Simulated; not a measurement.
CoN, a known structure type with other elements, at an estimated volume

```yaml
crystal:
  lattice:
    - [4.03936, 2.01968, 2.01968]
    - [2.01968, 4.03936, 2.01968]
    - [2.01968, 2.01968, 4.03936]
  atoms:
    - { symbol: Co, position: [0.00000, 0.00000, 0.00000] }
    - { symbol: Co, position: [0.50000, 0.50000, 0.50000] }
    - { symbol: N, position: [0.25000, 0.25000, 0.25000] }
    - { symbol: N, position: [0.75000, 0.75000, 0.75000] }
```

Method: PBE, collinear spin; PAW, plane waves to 420 eV, 7×7×7 Γ-centred mesh, fermi-dirac occupations (width 0.1 eV), atoms fixed.

The state carries no moments; the state need not be the lowest.

(1) Give the Bader charges.

(2) What does the stress say?

(3) Is there a gap?

(4) Is it stable against the elements?

Origin: a known structure type with other elements, at an estimated volume, so it need not be a known compound. Caveats: the k mesh is coarse if the cell is a metal.

## Answers

(1) Bader charges in e: Co +1.11, N -1.11. In the mean Co gives up most and N takes most.

(2) The pressure is -7.8 GPa (compression positive), so with the atoms held at these fractions the cell would first shrink.

(3) It is a metal, with about 5.6 states/eV a cell as the mean within 0.25 eV of the Fermi level, mostly Co d (73 %) and N p (24 %).

(4) 0.51 eV an atom against the elements' usual phases (free molecules for gases, crystals otherwise, with no correction for O₂ or N₂), so at this geometry it isn't bound against them. Relaxing would lower it.

The run behind this (4 atoms in its input) took 39 s (wall time) on one thread (processor not recorded). The program was a development build.
